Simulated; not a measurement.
NdCoO3, 5 atoms in the cell. Symmetry: Pm-3m, No. 221, cubic system. Conventional cell: a = 3.770 Å, b = 3.770 Å, c = 3.770 Å, α = 90.00°, β = 90.00°, γ = 90.00°. Nd (site symmetry m-3m) is surrounded by 12 O at 2.67 Å. Co (site symmetry m-3m) has 6 O at 1.88 Å as nearest neighbours. O (site symmetry 4/mmm) has 2 Co at 1.88 Å as nearest neighbours. Measurements of this composition are mostly on another form, of space group No. 62.

```yaml
Program: an electronic-structure code
Task: single point
Functional: PBEsol
Potentials_or_basis: built-in PAW
Cutoff: "420 eV (not typed: the program's choice for these potentials)"
k_mesh: 5 × 5 × 5
Occupations: gaussian, width 0.05 eV
Spin: collinear spin, program default start
Hubbard_terms: Co d U = 3 eV, Nd f U = 3 eV
Hubbard_projectors: ortho-atomic (the default)
Double_counting: fll (the default)
```

Potentials or basis: built-in PAW.

The run is started by

```bash
$ dft run input.yaml --threads 2 --pin off --max-ram 5632MiB --backend cpu --events-out ev --progress --plain --runs-dir out
```

Hardware: 2 threads of Intel(R) Xeon(R) Processor @ 2.70GHz, on a shared host.

**Question.** How long does it take, and how much memory?

**Answer.** Run time: 4.4 min on 2 threads of Intel(R) Xeon(R) Processor @ 2.70GHz, on a shared host, peak memory 0.78 GiB. Counts: scf iterations 116, plane waves 1021, k points 19, bands 33.
